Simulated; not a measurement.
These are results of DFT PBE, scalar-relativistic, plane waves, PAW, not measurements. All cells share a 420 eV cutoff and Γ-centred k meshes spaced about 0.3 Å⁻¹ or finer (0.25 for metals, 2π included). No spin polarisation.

These are static total energies at zero pressure.

Two relaxed structures of Y₂F:

1.

```
CELL_PARAMETERS angstrom
3.71296 0.00000 0.00000
-1.85648 3.21552 0.00000
0.00000 0.00000 5.61921
ATOMIC_POSITIONS crystal
Y 0.33333 0.66667 0.25744
Y 0.66667 0.33333 0.74256
F 0.00000 0.00000 0.00000
```

2.

```
CELL_PARAMETERS angstrom
5.67278 0.00000 0.00000
0.00000 7.49464 0.00000
0.00000 0.00000 6.34205
ATOMIC_POSITIONS crystal
Y 0.25439 0.37101 0.57422
Y 0.74561 0.37101 0.92578
Y 0.74561 0.62899 0.42578
Y 0.25439 0.62899 0.07422
Y 0.75439 0.12899 0.42578
Y 0.24561 0.12899 0.07422
Y 0.75439 0.87101 0.92578
Y 0.24561 0.87101 0.57422
F 0.00000 0.36364 0.25000
F 0.00000 0.63636 0.75000
F 0.50000 0.13636 0.75000
F 0.50000 0.86364 0.25000
```

Question: Which form is favoured at zero pressure, and by what margin per atom?

Answer: Cell 2 is lower, by 14 meV/atom. Cell 1 has the anti-cadmium iodide type, space group P-3m1 (No. 164), 22.4 Å³/atom and no gap on its mesh; cell 2 has space group Pbcn (No. 60), 22.5 Å³/atom and no gap. In cell 1, Y is surrounded by 3 F at 2.59 Å and 12 Y at 3.47–3.71 Å; around F lie 6 Y at 2.59 Å. In cell 2, around Y lie 2 F at 2.51 Å, 1 F at 2.70 Å and 12 Y at 3.50–3.75 Å; F is surrounded by 4 Y at 2.51 Å and 2 Y at 2.70 Å. Both come from trial cells of a structure search, whose lowest cell (cuprite type, Pn-3m, 24.9 Å³/atom) lies 137 meV/atom below the lower of the two.

The k mesh leaves some 4 meV/atom of noise in the energy of each metallic cell. In P-3m1 an odd number of electrons in the primitive cell allows no gap without spin; a larger cell or a magnetic state could open one. Trial moments fell under 0.15 μB along the way in P-3m1 and Pbcn; another start might hold them. Cells relaxed within their symmetry can be saddle points. Some structure types and database cells were kept out of the candidates from the start, so a known form may be missing.

The Pbcn cell is favoured over P-3m1, but neither is the ground state of Y₂F, since the cuprite-type cell lies well below both. The two cells share one motif, a nearly close-packed hexagonal yttrium lattice with fluoride in half the octahedral holes, which explains their almost equal volumes. They differ in how the holes are filled. P-3m1 packs the fluoride into every second interlayer, whereas Pbcn spreads it over all of them, leaving fewer close F–F contacts and probably less repulsion between the anions.

Fluoride can take up only a small part of yttrium's valence electrons. The rest stay in Y–Y bonding states of mainly 4d and 5s character, in keeping with the metallic result and the short Y–Y distances. The Y–F contacts are long for this pair, which suggests that the octahedral hole is too roomy for fluoride and that the tetrahedral site of the cuprite type suits it better. Whether any of these forms would survive decomposition into yttrium metal and YF₃ remains open.

Wall times with 3 to 12 atoms in the input, where recorded: PBE cell relaxation (3 runs), 6.3 s to 3.4 min each; PBE single point (4 runs), 3.4 to 56 s each. They ran on one thread of Intel Xeon 6975P-C (Granite Rapids). Launch command: `dft run input.yaml --threads 1 --pin off --max-ram 2560MiB --backend cpu --events-out ev --progress --plain --runs-dir out`. This isn't a like-for-like benchmark. The hosts were shared, so the times are rough. The program was a development build.
